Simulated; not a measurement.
# TiSi2: one candidate of a structure search

The task: take a trial cell of TiSi2 to zero force and stress.

Computed with an electronic-structure code (DFT PBE, scalar-relativistic, plane waves, PAW, unless a step's input says otherwise).

## (1) The starting structure

Symmetry: P6/mmm, No. 191, hexagonal system. The conventional cell has a = 4.723 Å, b = 4.723 Å, c = 2.895 Å, α = 90.00°, β = 90.00°, γ = 120.00°. Around Ti (site symmetry 6/mmm) lie 2 Ti at 2.90 Å and 12 Si at 3.09 Å. Si (site symmetry -6m2) has 5 Si at 2.73 to 2.90 Å and 6 Ti at 3.09 Å as nearest neighbours.

Structure file:

```cif
data_structure
_symmetry_space_group_name_H-M 'P 1'
_symmetry_Int_Tables_number 1
_cell_length_a 4.7235
_cell_length_b 4.7235
_cell_length_c 2.8955
_cell_angle_alpha 90.000
_cell_angle_beta 90.000
_cell_angle_gamma 120.000
_cell_volume 55.95
loop_
_atom_site_label
_atom_site_type_symbol
_atom_site_fract_x
_atom_site_fract_y
_atom_site_fract_z
_atom_site_occupancy
Ti1 Ti 0.00000 0.00000 0.00000 1
Si1 Si 0.33333 0.66667 0.50000 1
Si2 Si 0.66667 0.33333 0.50000 1
```

Recipe of the guess: ordered superstructure of omega (P6/mmm, No. 191). The dimensions are guesses.

## (2) Probe: one point on a coarse mesh

The input, input.yaml:

```yaml
crystal:
  lattice:
    - [4.72346425, 0.0, 0.0]
    - [-2.36173212, 4.09064003, 0.0]
    - [0.0, 0.0, 2.89548358]
  atoms:
    - { symbol: Ti, position: [0.0, 0.0, 0.0] }
    - { symbol: Si, position: [0.33333333, 0.66666667, 0.5] }
    - { symbol: Si, position: [0.66666667, 0.33333333, 0.5] }
basis:
  ecutwfc: 420
kpoints:
  mp_grid: { grid: [6, 6, 6] }
hamiltonian:
  xc: pbe
scf:
  occupations: { method: gaussian, width: 0.1 }
  lower_state_search: "off"
output:
  forces: true
  stress: true
  eigenvalues: true
```

On the command line:

```bash
$ dft run input.yaml --threads 1 --pin off --max-ram 2048MiB --backend cpu --events-out ev --progress --plain --runs-dir out
```

The log of the run, cut to the lines that bear on the results:

```text
[...]
SCF converged after 6 iterations
Free energy (F): -3770.926667 eV
[...]
E sigma→0 (E₀):  -3770.914957 eV
Entropy (-TS):   -0.023421 eV (-7.807 meV/atom)
Fermi energy:    9.209816 eV
[...]
--- Forces (eV/Å), atoms counted from 1 ---
  atom   1  Ti    -0.00000000    -0.00000000     0.00000000
  atom   2  Si     0.00000000     0.00000000    -0.00000000
  atom   3  Si    -0.00000000    -0.00000000     0.00000000
[...]
--- Stress (GPa, compression-positive) ---
      -16.682344       0.000000      -0.000000
        0.000000     -16.682344      -0.000000
       -0.000000      -0.000000     -22.618232
  P = ⅓ Tr σ = -18.6610 GPa (-186.610 kbar)
--- Band table (eV; the first three rows and the last of 28) ---
  k-point 0: bands = ["-48.0783", "-24.3725", "-24.3725", "-24.0341", "-2.0567", "4.3522", "5.3486", "5.3486", "7.9726", "8.6360", "8.6360", "11.0279", "11.0279", "11.5786", "11.5786", "13.4268", "13.6864", "16.7615"]
[...]
```

Wall time 1.9 s (1 thread of Arm Neoverse V1, shared host); peak memory 0.32 GiB.

The probe gives pressure -18.7 GPa, largest force 0.00 eV/Å, gap on this mesh none (metal). A guess like this is first relaxed loosely on the coarse mesh.

## (3) Rough relaxation on the coarse mesh

Edit input.yaml of step 2 so:

```diff
@@ -22 +22,6 @@
   eigenvalues: true
+relax:
+  adjacent_minimum: "off"
+  f_tol: 0.04
+  max_steps: 70
+  cell: { stress_tol: 0.4 }
```

On the command line:

```bash
$ dft run input.yaml --threads 1 --pin off --max-ram 2048MiB --backend cpu --events-out ev --progress --plain --runs-dir out
```

The log of the run:

```text
Warning: RAYON_NUM_THREADS=1 ignored (pool sized by the plan → 1); use --threads N
Engine: dft, aarch64-unknown-linux-gnu
Pseudopotentials: kind: paw
Pseudopotential: Ti, paw, valence charge 12, recommended cutoff 420 eV (normal), Ti.paw
Pseudopotential: Si, paw, valence charge 4, recommended cutoff 420 eV (normal), Si.paw
Functional definition: PBE
  parameter kappa = 0.804
  parameter beta = 0.06672455060314922
  exchange = pbe_x(kappa = kappa, mu = beta*pi^2/3)
  correlation = pbe_c(beta = beta)
Crystal: 3 atoms, lattice volume = 55.947 Å³
Basis set: ecut = 420 eV, 1095 PW (Γ), exchange–correlation on 64×64×40 points (8 copies of the dense FFT grid, shifted against one another)
Bands: 14, of which v1, the nominal top of the filled ones, is band 10 counted from 1 (9 counted from 0)
Symmetry: 24 space group operations
Space group: P6/mmm (ITA 191), of the structure as read, at distance tolerance 3.8e-5 Å
k-points: 28 of 216
Non-local potential: Ti, projectors of the file, l = 0: 3, l = 1: 2, l = 2: 3, l = 3: 1
Non-local potential: Si, projectors of the file, l = 0: 2, l = 1: 2, l = 2: 2
PAW form: soft (Blöchl's): semilocal exchange-correlation on the pseudo side does not see the compensation charge
PAW one-centre angular grid: Ti, 590 points (default); XC on 64 Gauss nodes
PAW one-centre angular grid: Si, 110 points (default); XC on 64 Gauss nodes
Initial density: superposition of atomic densities (neutral atoms: chi_scale 0, normalization atom), corrected by the library's trained network
Initial wavefunctions: pseudopotential atomic-orbital guess
Functional: x = pbe(κ = 0.804, μ = 0.2195149727645171), c = pbe(β = 0.06672455060314922)
SCF iter   1: F=—  HF=-3770.930676 eV  |F-HF|=—  |Δ(HF+E_count)|=         —  Δρ=6.24e-3  dr2=4.28e-2  ethr=1.77e-3  ⟨swp⟩=5.3  Hψ=4841  notcnv=0  defer=1
automatic band count: the SCF goes on with 18 bands, as 14 were too few: the levels above may hold too much charge
preconditioner: auto → none  [metal: Δε(μ)=0.004 eV  Ē_g=6.831 eV  σ=0.100 eV  W_gap=0.02  n_scr=8 (ndim 8)  ℏωp=17.2 eV  f_vac=0.000  D(μ)=4.72/eV (n_scr^D=56)  sad-step TF]
SCF iter   2: F=—  HF=-3770.929282 eV  |F-HF|=—  |Δ(HF+E_count)|=   1.39e-3  Δρ=4.91e-3  dr2=2.78e-2  ethr=2.14e-4  ⟨swp⟩=1.0  Hψ=728  notcnv=0  defer=1
SCF iter   3: F=—  HF=-3770.926726 eV  |F-HF|=—  |Δ(HF+E_count)|=   2.56e-3  Δρ=1.23e-3  dr2=1.32e-3  ethr=1.39e-4  ⟨swp⟩=1.0  Hψ=448  notcnv=0  defer=1
SCF iter   4: F=—  HF=-3770.926666 eV  |F-HF|=—  |Δ(HF+E_count)|=   6.02e-5  Δρ=2.15e-4  dr2=5.45e-5  ethr=6.62e-6  ⟨swp⟩=1.2  Hψ=452  notcnv=0  defer=1
SCF iter   5: F=—  HF=-3770.926668 eV  |F-HF|=—  |Δ(HF+E_count)|=   1.47e-6  Δρ=2.64e-5  dr2=3.14e-7  ethr=2.73e-7  ⟨swp⟩=1.1  Hψ=449  notcnv=0  defer=1
SCF iter   6: F=-3770.926667 eV  HF=-3770.926667 eV  |F-HF|=5.19e-8  |Δ(HF+E_count)|=   8.65e-8  Δρ=8.76e-6  dr2=6.63e-8  ethr=5.00e-10  ⟨swp⟩=7.2  Hψ=2175  notcnv=0
SCF 1 converged in 6 iterations: F = -3770.926667 eV  dr2 = 6.63e-8
relax step   1: F+E_penalty+E_count = -3770.92666737 eV  Δ(F+E_penalty+E_count) = +0.000e0 eV  max|allowed force component| = 2.220e-16 eV/Å  Δτ_max = 0.0000 Å  P = -18.661 GPa  Ω = 55.947 Å³  (6 SCF iters, dr2 threshold 1.00e-7 eV, accepted)
Crystal: 3 atoms, lattice volume = 49.725 Å³
Basis set: ecut = 420 eV, 963 PW (Γ), exchange–correlation on 64×64×40 points (8 copies of the dense FFT grid, shifted against one another)
Bands: 18, of which v1, the nominal top of the filled ones, is band 10 counted from 1 (9 counted from 0)
Initial density: handed on by an earlier stage of this run
Initial wavefunctions: those handed on with the density
iter 1 solved again at ethr=9.00e-4 eV; its pass at ethr=3.10e-3 eV (dr2=1.80e-1 eV) is discarded
SCF iter   1: F=—  HF=-3771.640570 eV  |F-HF|=—  |Δ(HF+E_count)|=         —  Δρ=1.18e-2  dr2=1.79e-1  ethr=9.00e-4  ⟨swp⟩=1.1  Hψ=3064  notcnv=0
preconditioner: auto → none  [insulator: Δε(μ)=0.142 eV  Ē_g=7.497 eV  σ=0.100 eV  W_gap=0.68  n_scr=8 (ndim 8)  ℏωp=18.2 eV  f_vac=0.000  D(μ)=2.10/eV (n_scr^D=14)  ε∞_Penn≈6.9]
SCF iter   2: F=—  HF=-3771.614875 eV  |F-HF|=—  |Δ(HF+E_count)|=   2.57e-2  Δρ=4.94e-3  dr2=2.34e-2  ethr=8.97e-4  ⟨swp⟩=1.5  Hψ=530  notcnv=0
SCF iter   3: F=—  HF=-3771.612121 eV  |F-HF|=—  |Δ(HF+E_count)|=   2.75e-3  Δρ=8.31e-4  dr2=3.82e-4  ethr=1.17e-4  ⟨swp⟩=1.4  Hψ=530  notcnv=0
SCF iter   4: F=—  HF=-3771.612166 eV  |F-HF|=—  |Δ(HF+E_count)|=   4.42e-5  Δρ=2.25e-4  dr2=1.13e-5  ethr=1.91e-6  ⟨swp⟩=2.0  Hψ=581  notcnv=0
SCF iter   5: F=—  HF=-3771.612178 eV  |F-HF|=—  |Δ(HF+E_count)|=   1.20e-5  Δρ=3.63e-5  dr2=1.27e-6  ethr=5.67e-8  ⟨swp⟩=2.4  Hψ=764  notcnv=0
SCF iter   6: F=-3771.612177 eV  HF=-3771.612177 eV  |F-HF|=9.38e-10  |Δ(HF+E_count)|=   1.39e-7  Δρ=3.56e-6  dr2=2.83e-9  ethr=1.50e-9  ⟨swp⟩=5.2  Hψ=1983  notcnv=0
SCF 2 converged in 6 iterations: F = -3771.612177 eV  dr2 = 2.83e-9
relax step   2: F+E_penalty+E_count = -3771.61217749 eV  Δ(F+E_penalty+E_count) = -6.855e-1 eV  max|allowed force component| = 2.251e-16 eV/Å  Δτ_max = 0.0000 Å  P = -14.443 GPa  Ω = 49.725 Å³  energy of the carried Pulay correction = +7.409e-4 eV  (6 SCF iters, dr2 threshold 3.00e-7 eV, accepted)
Crystal: 3 atoms, lattice volume = 44.959 Å³
Basis set: ecut = 420 eV, 903 PW (Γ), exchange–correlation on 64×64×40 points (8 copies of the dense FFT grid, shifted against one another)
iter 1 solved again at ethr=5.13e-4 eV; its pass at ethr=3.10e-3 eV (dr2=1.03e-1 eV) is discarded
SCF iter   1: F=—  HF=-3771.995404 eV  |F-HF|=—  |Δ(HF+E_count)|=         —  Δρ=1.04e-2  dr2=1.03e-1  ethr=5.13e-4  ⟨swp⟩=1.0  Hψ=3103  notcnv=0
preconditioner: auto → none  [metal: Δε(μ)=0.082 eV  Ē_g=8.168 eV  σ=0.100 eV  W_gap=0.40  n_scr=6 (ndim 8)  ℏωp=19.2 eV  f_vac=0.000  D(μ)=1.02/eV (n_scr^D=6)]
SCF iter   2: F=—  HF=-3771.978393 eV  |F-HF|=—  |Δ(HF+E_count)|=   1.70e-2  Δρ=4.10e-3  dr2=1.25e-2  ethr=5.13e-4  ⟨swp⟩=1.1  Hψ=506  notcnv=0
SCF iter   3: F=—  HF=-3771.976784 eV  |F-HF|=—  |Δ(HF+E_count)|=   1.61e-3  Δρ=5.42e-4  dr2=1.08e-4  ethr=6.27e-5  ⟨swp⟩=1.1  Hψ=520  notcnv=0
SCF iter   4: F=—  HF=-3771.976852 eV  |F-HF|=—  |Δ(HF+E_count)|=   6.74e-5  Δρ=1.25e-4  dr2=3.66e-6  ethr=5.38e-7  ⟨swp⟩=2.3  Hψ=638  notcnv=0
iter 5 did not close the SCF: its close was put off for the readings that it lacked (scf_convergence_deferred on its scf_iter line)
SCF iter   5: F=-3771.976854 eV  HF=-3771.976854 eV  |F-HF|=1.60e-8  |Δ(HF+E_count)|=   2.19e-6  Δρ=1.38e-5  dr2=4.55e-8  ethr=1.83e-8  ⟨swp⟩=2.7  Hψ=791  notcnv=0
SCF iter   6: F=-3771.976854 eV  HF=-3771.976854 eV  |F-HF|=2.91e-9  |Δ(HF+E_count)|=   3.14e-9  Δρ=2.82e-6  dr2=3.91e-9  ethr=2.27e-10  ⟨swp⟩=1.6  Hψ=1515  notcnv=0
SCF 3 converged in 6 iterations: F = -3771.976854 eV  dr2 = 3.91e-9
relax step   3: F+E_penalty+E_count = -3771.97685399 eV  Δ(F+E_penalty+E_count) = -3.647e-1 eV  max|allowed force component| = 1.049e-16 eV/Å  Δτ_max = 0.0000 Å  P = -6.732 GPa  Ω = 44.959 Å³  energy of the carried Pulay correction = +1.369e-3 eV  (6 SCF iters, dr2 threshold 3.00e-7 eV, accepted)
Crystal: 3 atoms, lattice volume = 41.455 Å³
Basis set: ecut = 420 eV, 819 PW (Γ), exchange–correlation on 64×64×40 points (8 copies of the dense FFT grid, shifted against one another)
iter 1 solved again at ethr=2.89e-4 eV; its pass at ethr=3.10e-3 eV (dr2=5.78e-2 eV) is discarded
SCF iter   1: F=—  HF=-3772.027265 eV  |F-HF|=—  |Δ(HF+E_count)|=         —  Δρ=8.22e-3  dr2=5.79e-2  ethr=2.89e-4  ⟨swp⟩=1.0  Hψ=3084  notcnv=0
preconditioner: auto → none  [metal: Δε(μ)=0.088 eV  Ē_g=8.726 eV  σ=0.100 eV  W_gap=0.46  n_scr=6 (ndim 8)  ℏωp=20.0 eV  f_vac=0.000  D(μ)=0.97/eV (n_scr^D=6)]
SCF iter   2: F=—  HF=-3772.017018 eV  |F-HF|=—  |Δ(HF+E_count)|=   1.02e-2  Δρ=3.20e-3  dr2=6.94e-3  ethr=2.89e-4  ⟨swp⟩=1.0  Hψ=504  notcnv=0
SCF iter   3: F=—  HF=-3772.015974 eV  |F-HF|=—  |Δ(HF+E_count)|=   1.04e-3  Δρ=4.24e-4  dr2=5.55e-5  ethr=3.47e-5  ⟨swp⟩=1.1  Hψ=513  notcnv=0
SCF iter   4: F=—  HF=-3772.016016 eV  |F-HF|=—  |Δ(HF+E_count)|=   4.20e-5  Δρ=7.72e-5  dr2=1.03e-6  ethr=2.77e-7  ⟨swp⟩=2.4  Hψ=696  notcnv=0
iter 5 did not close the SCF: its close was put off for the readings that it lacked (scf_convergence_deferred on its scf_iter line)
SCF iter   5: F=-3772.016017 eV  HF=-3772.016017 eV  |F-HF|=1.61e-9  |Δ(HF+E_count)|=   9.60e-7  Δρ=8.12e-6  dr2=2.06e-8  ethr=5.13e-9  ⟨swp⟩=2.2  Hψ=728  notcnv=0
SCF iter   6: F=-3772.016017 eV  HF=-3772.016017 eV  |F-HF|=5.27e-10  |Δ(HF+E_count)|=   6.97e-9  Δρ=1.40e-6  dr2=6.44e-10  ethr=1.03e-10  ⟨swp⟩=1.2  Hψ=1449  notcnv=0
the search or the solves at the SCF's close seem to have found levels that the self-consistency loop had missed (the run counts 1). By its estimate they hold under 1e-12 electrons; where the run keeps them, the occupations were computed again with them
SCF 4 converged in 6 iterations: F = -3772.016017 eV  dr2 = 6.44e-10
relax step   4: F+E_penalty+E_count = -3772.01601660 eV  Δ(F+E_penalty+E_count) = -3.916e-2 eV  max|allowed force component| = 1.234e-16 eV/Å  Δτ_max = 0.0000 Å  P = +4.011 GPa  Ω = 41.455 Å³  energy of the carried Pulay correction = +1.870e-3 eV  (6 SCF iters, dr2 threshold 3.00e-7 eV, accepted)
Crystal: 3 atoms, lattice volume = 42.561 Å³
Basis set: ecut = 420 eV, 855 PW (Γ), exchange–correlation on 64×64×40 points (8 copies of the dense FFT grid, shifted against one another)
iter 1 solved again at ethr=7.49e-5 eV; its pass at ethr=3.10e-3 eV (dr2=1.50e-2 eV) is discarded
SCF iter   1: F=—  HF=-3772.036692 eV  |F-HF|=—  |Δ(HF+E_count)|=         —  Δρ=4.24e-3  dr2=1.38e-2  ethr=7.49e-5  ⟨swp⟩=1.2  Hψ=3009  notcnv=0
preconditioner: auto → none  [metal: Δε(μ)=0.067 eV  Ē_g=8.571 eV  σ=0.100 eV  W_gap=0.36  n_scr=6 (ndim 8)  ℏωp=19.7 eV  f_vac=0.000  D(μ)=1.85/eV (n_scr^D=8)]
SCF iter   2: F=—  HF=-3772.034591 eV  |F-HF|=—  |Δ(HF+E_count)|=   2.10e-3  Δρ=1.44e-3  dr2=1.31e-3  ethr=6.89e-5  ⟨swp⟩=1.0  Hψ=504  notcnv=0
SCF iter   3: F=—  HF=-3772.034415 eV  |F-HF|=—  |Δ(HF+E_count)|=   1.76e-4  Δρ=3.38e-4  dr2=7.08e-5  ethr=6.56e-6  ⟨swp⟩=1.1  Hψ=512  notcnv=0
SCF iter   4: F=—  HF=-3772.034436 eV  |F-HF|=—  |Δ(HF+E_count)|=   2.12e-5  Δρ=5.37e-5  dr2=6.73e-7  ethr=3.54e-7  ⟨swp⟩=1.4  Hψ=526  notcnv=0
iter 5 did not close the SCF: its close was put off for the readings that it lacked (scf_convergence_deferred on its scf_iter line)
SCF iter   5: F=-3772.034436 eV  HF=-3772.034436 eV  |F-HF|=3.24e-9  |Δ(HF+E_count)|=   2.77e-7  Δρ=7.36e-6  dr2=8.43e-9  ethr=3.36e-9  ⟨swp⟩=2.7  Hψ=763  notcnv=0
SCF iter   6: F=-3772.034436 eV  HF=-3772.034436 eV  |F-HF|=1.73e-11  |Δ(HF+E_count)|=  2.30e-10  Δρ=8.61e-7  dr2=1.54e-10  ethr=4.21e-11  ⟨swp⟩=1.1  Hψ=1412  notcnv=0
the search or the solves at the SCF's close seem to have found levels that the self-consistency loop had missed (the run counts 1). By its estimate they hold under 1e-12 electrons; where the run keeps them, the occupations were computed again with them
SCF 5 converged in 6 iterations: F = -3772.034436 eV  dr2 = 1.54e-10
relax step   5: F+E_penalty+E_count = -3772.03443640 eV  Δ(F+E_penalty+E_count) = -1.842e-2 eV  max|allowed force component| = 1.449e-16 eV/Å  Δτ_max = 0.0000 Å  P = -0.046 GPa  Ω = 42.561 Å³  energy of the carried Pulay correction = +1.709e-3 eV  (6 SCF iters, dr2 threshold 3.00e-7 eV, accepted)
Basis set: ecut = 420 eV, 855 PW (Γ), exchange–correlation on 60×60×36 points (8 copies of the dense FFT grid, shifted against one another)
Initial wavefunctions: pseudopotential atomic-orbital guess (no wavefunctions were taken with the density)
iter 1 solved again at ethr=1.97e-7 eV; its pass at ethr=3.10e-3 eV (dr2=3.93e-5 eV) is discarded
SCF iter   1: F=—  HF=-3772.033001 eV  |F-HF|=—  |Δ(HF+E_count)|=         —  Δρ=2.32e-4  dr2=2.59e-6  ethr=1.97e-7  ⟨swp⟩=2.2  Hψ=3682  notcnv=0
preconditioner: auto → none  [metal: Δε(μ)=0.097 eV  Ē_g=8.560 eV  σ=0.100 eV  W_gap=0.47  n_scr=6 (ndim 8)  ℏωp=19.7 eV  f_vac=0.000  D(μ)=1.61/eV (n_scr^D=8)]
SCF iter   2: F=—  HF=-3772.032981 eV  |F-HF|=—  |Δ(HF+E_count)|=   2.01e-5  Δρ=1.16e-4  dr2=6.71e-7  ethr=1.29e-8  ⟨swp⟩=2.2  Hψ=746  notcnv=0
SCF iter   3: F=—  HF=-3772.032983 eV  |F-HF|=—  |Δ(HF+E_count)|=   1.82e-6  Δρ=1.01e-5  dr2=1.40e-8  ethr=3.36e-9  ⟨swp⟩=2.0  Hψ=765  notcnv=0
iter 4 did not close the SCF: its close was put off for the readings that it lacked (scf_convergence_deferred on its scf_iter line)
SCF iter   4: F=-3772.032983 eV  HF=-3772.032983 eV  |F-HF|=6.73e-11  |Δ(HF+E_count)|=   1.16e-8  Δρ=2.54e-6  dr2=1.51e-9  ethr=6.98e-11  ⟨swp⟩=2.2  Hψ=786  notcnv=0
iter 5 did not close the SCF: its close was put off for the readings that it lacked (scf_convergence_deferred on its scf_iter line)
SCF iter   5: F=-3772.032983 eV  HF=-3772.032983 eV  |F-HF|=4.09e-12  |Δ(HF+E_count)|=  7.75e-10  Δρ=5.55e-7  dr2=6.35e-11  ethr=7.54e-12  ⟨swp⟩=1.7  Hψ=668  notcnv=0
SCF iter   6: F=-3772.032983 eV  HF=-3772.032983 eV  |F-HF|=0.00e0  |Δ(HF+E_count)|=  2.00e-11  Δρ=6.47e-8  dr2=1.47e-12  ethr=1.00e-12  ⟨swp⟩=2.0  Hψ=1395  notcnv=0
SCF 6 converged in 6 iterations: F = -3772.032983 eV  dr2 = 1.47e-12
relax step   6: F+E_penalty+E_count = -3772.03298273 eV  Δ(F+E_penalty+E_count) = +1.454e-3 eV  max|allowed force component| = 7.093e-17 eV/Å  Δτ_max = 0.0000 Å  P = -0.051 GPa  Ω = 42.561 Å³  stress off target by 8.83e-2 GPa  SCF on the basis re-selected at this cell (its energy is not comparable with the rows above)  (6 SCF iters)
basis re-selected at this cell: Δ(F+E_penalty+E_count) = +1.454e-3 eV, ΔP = -0.005 GPa vs the last step (what re-selecting the basis moved, of the pressure what is left beyond the Pulay correction that the steps carried, after the strain that the cell walked since its last selection, with what the two solves' SCF thresholds leave and, on support functions, any second-order correction that the steps lacked; it is no measure of the basis error at this ecutwfc). The dense FFT grid was sized anew with the basis: this SCF ran on 30×30×18 points, the steps before it on 32×32×20, so part of this shift can come from that change (see relax.cell in the input reference). This SCF's stress stands 8.83e-2 GPa from its target on what of the cell is left free (relax.cell.stress_tol is 4.00e-1 GPa) and its largest allowed force component is 7.09e-17 eV/Å (relax.f_tol is 4.00e-2 eV/Å): within both
SCF converged after 6 iterations
Free energy (F): -3772.032983 eV
Harris-Foulkes:  -3772.032983 eV  (|F-HF|=0.00e0)
Internal energy: -3772.024929 eV  (E = F + TS)
E sigma→0 (E₀):  -3772.028956 eV
Entropy (-TS):   -0.008054 eV (-2.685 meV/atom)
Fermi energy:    13.043050 eV
--- Per-component energies (eV) ---
  E_band       = -107.018031
  E_kinetic    = 360.222008
  E_local      = -1059.705940  (includes V_loc(G=0)·N_el)
  E_nonlocal   = 59.242855
  E_hartree    = 465.100159
  E_xc         = -211.174912
  E_vxc        = -220.047451  (∫ρ·V_xc dr)
  E_paw        = -2073.684860  (= ΣΔE_a)
  E_vpaw       = -176.929922  (= ΣTr[D̂ρ^β])
  E_aug_tail   = 0.000143  (compensation charges beyond the density's cutoff)
  E_ewald      = -1312.024382
  E_smearing   = -0.008054  (= −TS)
  E_closure    = 0.000000  (closes the sum)
  Σ components = -3772.032983   (vs F -3772.032983, Δ=0.00e0)
--- Forces (eV/Å), atoms counted from 1 ---
  atom   1  Ti    -0.00000000     0.00000000     0.00000000
  atom   2  Si    -0.00000000    -0.00000000    -0.00000000
  atom   3  Si     0.00000000     0.00000000     0.00000000
  max |Σ_I F_I| component: 9.25e-18 eV/Å
--- Stress (GPa, compression-positive) ---
       -0.031738       0.000000      -0.000000
        0.000000      -0.031738      -0.000000
       -0.000000      -0.000000      -0.088308
  P = ⅓ Tr σ = -0.0506 GPa (-0.506 kbar)
--- Band table (eV; the first three rows and the last of 28) ---
  k-point 0: bands = ["-43.6119", "-19.9682", "-19.9682", "-19.2129", "-0.2412", "7.6983", "7.6983", "7.7154", "11.4344", "11.9383", "11.9383", "16.0165", "16.0165", "16.3684", "16.3684", "18.6278", "20.2638", "22.5555"]
  k-point 1: bands = ["-43.5686", "-19.9315", "-19.9315", "-19.5036", "0.3896", "8.2533", "8.2533", "8.3099", "11.6849", "11.6849", "11.9534", "15.8423", "16.2110", "16.2110", "16.2767", "16.2767", "19.1807", "21.7819"]
  k-point 2: bands = ["-43.4808", "-20.0607", "-19.8572", "-19.8572", "2.2264", "9.2425", "9.8818", "9.8818", "10.0310", "11.0738", "11.0738", "15.0795", "15.0795", "16.1817", "17.2137", "17.5227", "17.5227", "20.1393"]
  k-point 27: bands = ["-43.4359", "-20.3256", "-19.8253", "-19.8253", "6.2739", "6.2739", "8.1578", "8.1578", "10.0148", "12.6016", "13.8043", "13.8043", "14.6765", "14.6765", "18.6250", "18.7662", "19.1180", "19.1180"]
--- Relaxed structure (5 steps of the walk, 5 accepted, 1 SCFs on fresh bases) ---
  F+E_penalty+E_count = -3772.03298273 eV   max|allowed force component| = 7.093e-17 eV/Å   (the final SCF, on the basis selected at the relaxed cell)
  cell:  # Å, volume = 42.5608 Å³
    - [4.392539881818323, -2.6845064947575385e-9, -1.6639082965145783e-17]
    - [-2.1962699385843107, 3.8040511261332166, 8.319541473766283e-18]
    - [-1.0199757844585665e-17, 3.888116983990792e-34, 2.5471127083523415]
  atoms:
    - { symbol: Ti, position: [-6.818749619559421e-35, 8.108460581796579e-35, -1.4836824602749686e-67] }
    - { symbol: Si, position: [0.3333333333333334, 0.6666666666666667, 0.5] }
    - { symbol: Si, position: [0.6666666666666669, 0.3333333333333333, 0.5] }
```

Run time: 11 s. Hardware: 1 thread of Arm Neoverse V1, shared host; peak memory 0.33 GiB.

Step by step:

| step | E - E(step 1) (eV/cell) | largest force component (eV/Å) | pressure (GPa) | volume (Å³) |
| --- | --- | --- | --- | --- |
| 1 | 0.0000 | 0.0000 | -18.66 | 55.95 |
| 2 | -0.6855 | 0.0000 | -14.44 | 49.72 |
| 3 | -1.0502 | 0.0000 | -6.73 | 44.96 |
| 4 | -1.0893 | 0.0000 | 4.01 | 41.46 |
| 5 | -1.1078 | 0.0000 | -0.05 | 42.56 |
| 6 | -1.1063 | 0.0000 | -0.05 | 42.56 |

Step 1 is the start. Step 6 repeats the geometry before it on a plane-wave basis chosen anew for that cell, so its energy need not be comparable with the rows above.

|  | before | after | change |
| --- | --- | --- | --- |
| a (Å) | 4.723 | 4.393 | -7.0 % |
| b (Å) | 4.723 | 4.393 | -7.0 % |
| c (Å) | 2.895 | 2.547 | -12.0 % |
| volume (Å³/atom) | 18.65 | 14.19 | -23.9 % |
| shortest distance (Å) | 2.727 | 2.536 | -7.0 % |
| space group (0.01 Å) | P6/mmm | P6/mmm | same |

Forces and stress were held to the start's 24 operations: a distortion of lower symmetry was not tested.

(Continued in part 2 of 2.)
